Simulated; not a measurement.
**SrSO2F, single run**

input.yaml:

```yaml
crystal:
  lattice:
    - [6.89198, 0.0, 0.0]
    - [0.0, 5.606044, 0.0]
    - [-1.404243, 0.0, 4.392137]
  atoms:
    - { symbol: O, position: [0.6891, 0.0363, 0.3323] }
    - { symbol: O, position: [0.3109, 0.5363, 0.6677] }
    - { symbol: O, position: [0.3109, 0.9637, 0.6677] }
    - { symbol: O, position: [0.6891, 0.4637, 0.3323] }
    - { symbol: Sr, position: [0.2894, 0.25, 0.1517] }
    - { symbol: Sr, position: [0.7106, 0.75, 0.8483] }
    - { symbol: F, position: [0.8814, 0.25, 0.7818] }
    - { symbol: F, position: [0.1186, 0.75, 0.2182] }
    - { symbol: S, position: [0.8278, 0.25, 0.4245] }
    - { symbol: S, position: [0.1722, 0.75, 0.5755] }
  symmetry: { tolerance: 0.0003 }
kpoints:
  mp_grid: { grid: [3, 3, 4], shift: [0, 0, 0] }
magnetization:
  spin_polarized: false
scf:
  occupations: { method: fermi_dirac }
hamiltonian:
  pseudopotentials: { kind: paw }
  xc: pbe
basis:
  ecutwfc: 420
  ecutrho_ratio: 8
output:
  forces: true
  stress: true
  eigenvalues: true
```

Run with:

```bash
dft run input.yaml --threads 1 --pin off --max-ram 2560MiB --backend cpu --events-out ev --progress --plain --runs-dir out
```

Origin of the cell: a known structure type with other elements, at an estimated volume, so it need not be a known compound.

The smearing width isn't typed, so it takes its default of 0.1 eV.

Output (shortened):

```
Pseudopotentials: kind: paw
Pseudopotential: O, paw, valence charge 6, recommended cutoff 420 eV (normal), O.paw
Pseudopotential: Sr, paw, valence charge 10, recommended cutoff 420 eV (normal), Sr.paw
Pseudopotential: F, paw, valence charge 7, recommended cutoff 420 eV (normal), F.paw
Pseudopotential: S, paw, valence charge 6, recommended cutoff 420 eV (normal), S.paw
Functional definition: PBE
  exchange = pbe_x(kappa = kappa, mu = beta*pi^2/3)
  correlation = pbe_c(beta = beta)
Crystal: 10 atoms, lattice volume = 169.698 Å³
Basis set: ecut = 420 eV, 3315 PW (Γ), exchange–correlation on 144×108×90 points (8 copies of the dense FFT grid, shifted against one another)
Bands: 45, of which v1, the nominal top of the filled ones, is band 35 counted from 1 (34 counted from 0)
Symmetry: 4 space group operations
[… 10 lines left out …]
Initial density: superposition of atomic densities (neutral atoms: chi_scale 0, normalization atom), corrected by the library's trained network
Functional: x = pbe(κ = 0.804, μ = 0.219515), c = pbe(β = 0.066725)
SCF iter   1: F=—  HF=-12778.650128 eV  Δρ=9.17e-3  dr2=2.39e-1
SCF iter   2: F=—  HF=-12778.618267 eV  Δρ=4.77e-3  dr2=5.87e-2
SCF iter   3: F=—  HF=-12778.612917 eV  Δρ=2.37e-3  dr2=1.90e-2
SCF iter   4: F=—  HF=-12778.608425 eV  Δρ=7.14e-4  dr2=1.29e-3
SCF iter   5: F=—  HF=-12778.608333 eV  Δρ=2.10e-4  dr2=9.24e-5
SCF iter   6: F=—  HF=-12778.608275 eV  Δρ=6.43e-5  dr2=7.26e-6
SCF iter   7: F=—  HF=-12778.608279 eV  Δρ=2.58e-5  dr2=1.02e-6
SCF iter   8: F=—  HF=-12778.608279 eV  Δρ=6.64e-6  dr2=1.14e-7
SCF iter   9: F=-12778.608279 eV  HF=-12778.608279 eV  Δρ=2.25e-6  dr2=1.30e-8
SCF 1 converged in 9 iterations: F = -12778.608279 eV  dr2 = 1.30e-8
SCF converged after 9 iterations
Free energy (F): -12778.608279 eV
Harris-Foulkes:  -12778.608279 eV  (|F-HF|=2.89e-9)
Internal energy: -12778.451536 eV  (E = F + TS)
E sigma→0 (E₀):  -12778.529908 eV
Entropy (-TS):   -0.156743 eV (-15.674 meV/atom)
Fermi energy:    9.575785 eV
--- Per-component energies (eV) ---
  E_band       = -432.187509
  E_kinetic    = 1839.926513
  E_local      = -4839.732927  (includes V_loc(G=0)·N_el)
  E_nonlocal   = 798.184215
  E_hartree    = 1610.879421
  E_xc         = -998.290792
  E_vxc        = -1083.896210  (∫ρ·V_xc dr)
  E_paw        = -7624.651084  (= ΣΔE_a)
  E_vpaw       = -368.430727  (= ΣTr[D̂ρ^β])
  E_aug_tail   = 0.000697  (compensation charges beyond the density's cutoff)
  E_ewald      = -3564.767579
  E_smearing   = -0.156743  (= −TS)
  Σ components = -12778.608279   (vs F -12778.608279, Δ=0.00e0)
--- Forces (eV/Å), atoms counted from 1 ---
  atom   1  O     -1.839776    -1.798682     0.145446
  atom   2  O      1.839776    -1.798682    -0.145446
  atom   3  O      1.839776     1.798682    -0.145446
  atom   4  O     -1.839776     1.798682     0.145446
  atom   5  Sr     0.152636     0.000000     0.049225
  atom   6  Sr    -0.152636    -0.000000    -0.049225
  atom   7  F     -1.725919    -0.000000     5.822664
  atom   8  F      1.725919     0.000000    -5.822664
  atom   9  S      4.932828    -0.000000    -6.691472
  atom  10  S     -4.932828     0.000000     6.691472
  max |Σ_I F_I| component: 8.88e-16 eV/Å
--- Stress (GPa, compression-positive) ---
        3.480693       0.000000      -1.485333
        0.000000       4.882191      -0.000000
       -1.485333      -0.000000      16.600231
  P = ⅓ Tr σ = 8.3210 GPa (83.210 kbar)
```

Caveats: no spin, though holes on the anions or broken bonds may carry moments; the given cell is far from equilibrium, with atoms too close or a volume far off; the k mesh is coarse if the cell is a metal.

Time: 10 s on 1 thread of Arm Neoverse V1, with other jobs on the host, peak memory 0.54 GiB, from the program's own first density.
